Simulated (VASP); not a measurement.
# VASP 6.6.1, PBE single-point calculation, HgSe (strained zincblende)

INCAR

```
ISMEAR = -1
ENCUT = 520
PREC = Accurate
LASPH = .TRUE.
EDIFF = 1E-7
ISIF = 2
IBRION = -1
SIGMA = 0.02
LREAL = .FALSE.
GGA = PE
NBANDS = 16
LCHARG = .FALSE.
LWAVE = .FALSE.
NSW = 0
NELM = 120
```

KPOINTS

```
KPOINTS created by Atomic Simulation Environment
0
Gamma
8 8 8
0 0 0
```

KPOINTS_OPT

```
special points
7
Reciprocal
0.0000000000 0.0000000000 0.0000000000 1
-0.5000000000 -0.5000000000 0.0000000000 1
-0.3750000000 -0.3750000000 0.2500000000 1
-0.3750000000 0.0000000000 0.3750000000 1
0.0000000000 0.0000000000 0.5000000000 1
-0.5000000000 -0.2500000000 0.2500000000 1
0.0000000000 -0.0201820000 -0.0201820000 1
```

POSCAR

```
Hg Se
 1.0000000000000000
     0.0000000000000000    3.0926650940000000    3.0926650940000000
     3.1520442638000001    0.0000000000000000    3.0926650940000000
     3.1520442638000001    3.0926650940000000    0.0000000000000000
 Hg  Se
   1   1
Cartesian
  0.0000000000000000  0.0000000000000000  0.0000000000000000
  1.5760221319000001  1.5463325470000000  1.5463325470000000
```

VASP ran with the recommended PBE PAW datasets (18 valence electrons in the cell).

Command

```
mpirun -np 1 vasp_std
```

OSZICAR

```
N       E                     dE             d eps       ncg     rms          rms(c)
DAV:   1     0.109545496703E+03    0.10955E+03   -0.83881E+03  1920   0.993E+02
DAV:   2    -0.329010471477E+00   -0.10987E+03   -0.10213E+03  2200   0.236E+02
DAV:   3    -0.437186061319E+01   -0.40429E+01   -0.40324E+01  2256   0.465E+01
DAV:   4    -0.438892992551E+01   -0.17069E-01   -0.17068E-01  2384   0.310E+00
DAV:   5    -0.438902681786E+01   -0.96892E-04   -0.96892E-04  2352   0.206E-01    0.677E+00
DAV:   6    -0.409340749988E+01    0.29562E+00   -0.49609E-01  2808   0.970E+00    0.545E+00
DAV:   7    -0.408416133346E+01    0.92462E-02   -0.10954E-01  2064   0.232E+00    0.253E+00
DAV:   8    -0.408344334046E+01    0.71799E-03   -0.12575E-02  2232   0.133E+00    0.181E-01
DAV:   9    -0.408332468868E+01    0.11865E-03   -0.14309E-03  2400   0.522E-01    0.571E-02
DAV:  10    -0.408333163904E+01   -0.69504E-05   -0.15038E-04  2352   0.150E-01    0.322E-02
DAV:  11    -0.408334863616E+01   -0.16997E-04   -0.58183E-05  2344   0.744E-02    0.238E-02
DAV:  12    -0.408334694616E+01    0.16900E-05   -0.86528E-06  2240   0.387E-02    0.707E-03
DAV:  13    -0.408334697215E+01   -0.25986E-07   -0.57840E-07  2352   0.470E-03
   1 F= -.40833470E+01 E0= -.40832828E+01  d E =-.128440E-03
       N       E                     dE             ncg
DAV:   1     0.242856428968E+04   -0.29387E+04      224
DAV:   2     0.162515599005E+04   -0.80341E+03      256
DAV:   3     0.159733927271E+04   -0.27817E+02      248
DAV:   4     0.159722215926E+04   -0.11711E+00      312
DAV:   5     0.159722151036E+04   -0.64890E-03      280
DAV:   6     0.159722150300E+04   -0.73616E-05      312
DAV:   7     0.159722150288E+04   -0.11589E-06      256
DAV:   8     0.159722150288E+04   -0.14807E-08      248
```

From OUTCAR

```
k-points           NKPTS =     59   k-points in BZ     NKDIM =     59   number of bands    NBANDS=     16

   NELECT =      18.0000    total number of electrons

   dimension x,y,z NGX =    36 NGY =   36 NGZ =   36
   dimension x,y,z NGXF=    72 NGYF=   72 NGZF=   72

  energy-cutoff  :      520.00
  volume of cell :       60.30
      direct lattice vectors                 reciprocal lattice vectors
     0.000000000  3.092665094  3.092665094    -0.158627214  0.161672857  0.161672857
     3.152044264  0.000000000  3.092665094     0.158627214 -0.161672857  0.161672857
     3.152044264  3.092665094  0.000000000     0.158627214  0.161672857 -0.161672857

 k-points in reciprocal lattice and weights: KPOINTS created by Atomic Simulation Env
   0.00000000  0.00000000  0.00000000       0.002
   0.12500000  0.00000000  0.00000000       0.016
   0.25000000  0.00000000  0.00000000       0.016
   0.37500000  0.00000000  0.00000000       0.016
   0.50000000  0.00000000  0.00000000       0.008
   0.12500000  0.12500000  0.00000000       0.008
   0.25000000  0.12500000  0.00000000       0.031
   0.37500000  0.12500000  0.00000000       0.031
   ...

 E-fermi :   1.1237

 k-point     1 :       0.0000    0.0000    0.0000
  band No.  band energies     occupation
      1     -11.8911      2.00000
      2      -5.6779      2.00000
      3      -5.6690      2.00000
      4      -5.6690      2.00000
      5      -5.0499      2.00000
      6      -5.0355      2.00000
      7       0.0780      2.00000
      8       1.0626      1.90997
      9       1.1216      1.05447
     10       1.1216      1.05447
     11       6.6756      0.00000
     12       6.6756      0.00000
     13       6.6798      0.00000
     14       9.4763      0.00000
     15      12.1492      0.00000
     16      12.4128      0.00000

 k-point     2 :       0.1250    0.0000    0.0000
  band No.  band energies     occupation
      1     -11.8346      2.00000
      2      -5.6514      2.00000
      3      -5.6425      2.00000
      4      -5.6384      2.00000
      5      -5.0506      2.00000
      6      -5.0381      2.00000
      7      -0.7351      2.00000
      8       0.9424      1.99977
      9       0.9864      1.99792
     10       1.6711      0.00000
     11       6.3255      0.00000
     12       6.8712      0.00000
     13       6.8780      0.00000
     14      10.4346      0.00000
     15      11.4109      0.00000
     16      11.5904      0.00000

 k-point     3 :       0.2500    0.0000    0.0000
  band No.  band energies     occupation
      1     -11.6946      2.00000
      2      -5.5925      2.00000
      3      -5.5830      2.00000
      4      -5.5003      2.00000
      5      -5.0429      2.00000
      6      -5.0362      2.00000
      7      -2.0025      2.00000
      8       0.6291      2.00000
      9       0.6833      2.00000
     10       2.1344      0.00000
     11       6.4554      0.00000
     12       7.2082      0.00000
     13       7.2530      0.00000
     14      10.6480      0.00000
     15      11.1980      0.00000
     16      11.2549      0.00000

 k-point     4 :       0.3750    0.0000    0.0000
  band No.  band energies     occupation
      1     -11.5493      2.00000
      2      -5.5464      2.00000
      3      -5.5336      2.00000
      4      -5.1604      2.00000
      5      -5.0185      2.00000
      6      -5.0168      2.00000
      7      -3.2222      2.00000
      8       0.3378      2.00000
      9       0.4026      2.00000
     10       2.2152      0.00000
     11       7.2774      0.00000
     12       7.4141      0.00000
     13       7.4268      0.00000
     14      10.3102      0.00000
     15      11.8766      0.00000
     16      11.9095      0.00000

 k-point     5 :       0.5000    0.0000    0.0000
  band No.  band energies     occupation
      1     -11.4875      2.00000
      2      -5.5316      2.00000
      3      -5.5171      2.00000
      4      -5.0054      2.00000
      5      -5.0020      2.00000
      6      -4.7708      2.00000
      7      -3.9407      2.00000
      8       0.2215      2.00000
      9       0.2909      2.00000
     10       2.2024      0.00000
     11       7.3272      0.00000
     12       7.4414      0.00000
     13       7.9525      0.00000
     14      10.3170      0.00000
     15      12.7378      0.00000
     16      12.8305      0.00000

 k-point     6 :       0.1250    0.1250    0.0000
  band No.  band energies     occupation
      1     -11.8152      2.00000
      2      -5.6612      2.00000
      3      -5.6283      2.00000
      4      -5.6154      2.00000
      5      -5.0588      2.00000
      6      -5.0315      2.00000
      7      -0.8058      2.00000
      8       0.7056      2.00000
      9       0.7649      2.00000
     10       2.0802      0.00000
     11       5.8393      0.00000
     12       7.0933      0.00000
     13       7.1867      0.00000
     14      10.4051      0.00000
     15      10.9486      0.00000
     16      12.2713      0.00000

 k-point     7 :       0.2500    0.1250    0.0000
  band No.  band energies     occupation
      1     -11.7025      2.00000
      2      -5.6160      2.00000
      3      -5.5613      2.00000
      4      -5.5309      2.00000
      5      -5.0663      2.00000
      6      -5.0182      2.00000
      7      -1.7100      2.00000
      8       0.3652      2.00000
      9       0.4229      2.00000
     10       2.6499      0.00000
     11       5.6273      0.00000
     12       7.4220      0.00000
     13       7.6144      0.00000
     14      10.0024      0.00000
     15      11.7997      0.00000
     16      12.0750      0.00000

 k-point     8 :       0.3750    0.1250    0.0000
  band No.  band energies     occupation
      1     -11.5582      2.00000
      2      -5.5482      2.00000
      3      -5.5046      2.00000
      4      -5.3035      2.00000
      5      -5.0281      2.00000
      6      -5.0002      2.00000
      7      -2.8483      2.00000
      8      -0.0055      2.00000
      9       0.1174      2.00000
     10       2.8804      0.00000
     11       6.2438      0.00000
     12       7.4694      0.00000
     13       7.8059      0.00000
     14      10.5353      0.00000
     15      11.7334      0.00000
     16      12.4271      0.00000

 k-point     9 :       0.5000    0.1250    0.0000
  band No.  band energies     occupation
      1     -11.4681      2.00000
      2      -5.5141      2.00000
      3      -5.4852      2.00000
      4      -5.0685      2.00000
      5      -4.9997      2.00000
      6      -4.7961      2.00000
      7      -3.7632      2.00000
      8      -0.3131      2.00000
      9       0.0527      2.00000
     10       2.8883      0.00000
     11       6.7726      0.00000
     12       7.7020      0.00000
     13       7.9038      0.00000
     14      10.9015      0.00000
     15      12.0958      0.00000
     16      12.8697      0.00000

 k-point    10 :      -0.3750    0.1250   -0.0000
  band No.  band energies     occupation
      1     -11.4893      2.00000
      2      -5.5138      2.00000
      3      -5.4982      2.00000
      4      -5.0628      2.00000
      5      -5.0287      2.00000
      6      -4.9240      2.00000
      7      -3.5186      2.00000
      8      -0.3922      2.00000
      9       0.2363      2.00000
     10       2.8729      0.00000
     11       6.9536      0.00000
     12       7.5378      0.00000
     13       7.6432      0.00000
     14      11.1718      0.00000
     15      11.6197      0.00000
     16      12.5805      0.00000

 k-point    11 :      -0.2500    0.1250   -0.0000
  band No.  band energies     occupation
      1     -11.6081      2.00000
      2      -5.5572      2.00000
      3      -5.5315      2.00000
      4      -5.3880      2.00000
      5      -5.0606      2.00000
      6      -5.0050      2.00000
      7      -2.4899      2.00000
      8      -0.1660      2.00000
      9       0.5747      2.00000
     10       2.7632      0.00000
     11       6.5238      0.00000
     12       7.1952      0.00000
     13       7.3876      0.00000
     14      10.6765      0.00000
     15      11.3841      0.00000
     16      12.3389      0.00000

 k-point    12 :      -0.1250    0.1250   -0.0000
  band No.  band energies     occupation
      1     -11.7506      2.00000
      2      -5.6184      2.00000
      3      -5.5969      2.00000
      4      -5.5749      2.00000
      5      -5.0636      2.00000
      6      -5.0257      2.00000
      7      -1.4381      2.00000
      8       0.3773      2.00000
      9       0.8819      1.99999
     10       2.2864      0.00000
     11       6.1055      0.00000
     12       7.0150      0.00000
     13       7.2511      0.00000
     14      10.6734      0.00000
     15      11.2619      0.00000
     16      11.5207      0.00000

 ...

  Total        0.2942644      0.3925465      0.3925465      0.0000000      0.0000000      0.0000000
  in kB        7.8191633     10.4307043     10.4307043      0.0000000      0.0000000      0.0000000
  external PRESSURE =       9.5601906 kB  Pullay stress =       0.0000000 kB

 POSITION                                       TOTAL-FORCE (eV/Angst)
 -----------------------------------------------------------------------------------
      0.00000      0.00000      0.00000         0.000000     -0.000000     -0.000000
      1.57602      1.54633      1.54633        -0.000000      0.000000      0.000000
 -----------------------------------------------------------------------------------
    total drift:                               -0.000000      0.000000      0.000000

  FREE ENERGIE OF THE ION-ELECTRON SYSTEM (eV)
  ---------------------------------------------------
  free  energy   TOTEN  =        -4.0833469721 eV

  energy  without entropy=       -4.0832185322  energy(sigma->0) =       -4.08328275
```

```json
{"gap between bands v and c": "-0.01 eV (bands overlap: a metal)", "least direct gap": "0.00 eV", "pressure": "1.0 GPa"}
```

Band v is the last that the valence electrons fill when counted band by band, and c is the next.

The run took about 62 s on one core of a shared host (Intel Xeon Platinum 8488C) and held 0.25 GiB at most.
